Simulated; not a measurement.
Method: DFT PBE, scalar-relativistic, plane waves, PAW. Settings: cutoff 420 eV, Γ-centred meshes spaced at most about 0.3 Å⁻¹, and about 0.25 Å⁻¹ or finer for metals (2π included), Gaussian smearing. No spin polarisation.

Each guess is relaxed in cell and atoms at zero pressure, on a coarse mesh first where it starts far from rest and then on a converged one. The steps can't lower the symmetry of the start, but it can rise. Energies are static (0 K, no zero-point motion).

Two unrelaxed guesses for Mg3S2O:

A.

```yaml
crystal:
  lattice:
    - [4.87915, 0.00000, 0.00000]
    - [0.00000, 4.87915, 0.00000]
    - [0.00000, 0.00000, 4.99113]
  atoms:
    - { symbol: Mg, position: [0.00000, 0.50000, 0.50000] }
    - { symbol: Mg, position: [0.50000, 0.00000, 0.50000] }
    - { symbol: Mg, position: [0.50000, 0.50000, 0.50000] }
    - { symbol: S, position: [0.50000, 0.50000, 0.00000] }
    - { symbol: S, position: [0.00000, 0.00000, 0.50000] }
    - { symbol: O, position: [0.00000, 0.00000, 0.00000] }
```

B.

```yaml
crystal:
  lattice:
    - [3.32785, 0.00000, 0.00000]
    - [0.00000, 3.32785, 0.00000]
    - [0.00000, 0.00000, 11.12435]
  atoms:
    - { symbol: Mg, position: [0.00000, 0.00000, 0.00000] }
    - { symbol: Mg, position: [0.00000, 0.00000, 0.71455] }
    - { symbol: Mg, position: [0.00000, 0.00000, 0.28545] }
    - { symbol: S, position: [0.50000, 0.50000, 0.84736] }
    - { symbol: S, position: [0.50000, 0.50000, 0.15264] }
    - { symbol: O, position: [0.50000, 0.50000, 0.50000] }
```

Question: Do they relax into the same structure? If not, which is lower?

Answer: No. B ends lower, by 1.08 eV/atom. A: P4/mmm at 19.8 Å³/atom → P4/mmm at 21.9 Å³/atom; B: P4/mmm at 20.5 Å³/atom → P4/mmm at 15.0 Å³/atom. Counting O or S atoms around Mg (for each partner element, those within 1.25 times its shortest distance or 1.15 times the sum of covalent radii, where it is the nearest in units of that sum or under 1.3; a plus sign parts groups by distance over the sum of covalent radii; a slash parts the counts of unlike sites), the end of A has Mg 2 and the end of B has Mg 4+4/8. End of A. Conventional cell: a = 5.460 Å, c = 4.412 Å. Around Mg on a site of symmetry mmm lie 2 Mg at 2.73 Å and 2 S at 2.73 Å; around S on its first site lie 2 Mg at 2.21 Å; O is surrounded by 2 S at 2.21 Å; 2 more sites not described. End of B. Conventional cell: a = 3.112 Å, c = 9.303 Å. Mg on a site of symmetry 4/mmm has 8 S at 2.74 Å and 6 Mg at 3.11–3.25 Å; S is surrounded by 8 Mg at 2.73–2.74 Å, 1 O at 3.02 Å and 5 S at 3.11–3.27 Å; around O lie 8 Mg at 2.61 Å, 2 S at 3.02 Å and 4 O at 3.11 Å; 1 more site not described.

Ends held by symmetry can be saddle points. Neither end is the lowest form computed: that has S and O ordered on rock salt sites, space group Ama2 (No. 40) and lies 0.75 eV/atom below the better end. Some candidate types were left out of the draw beforehand, so a known form may be missing.
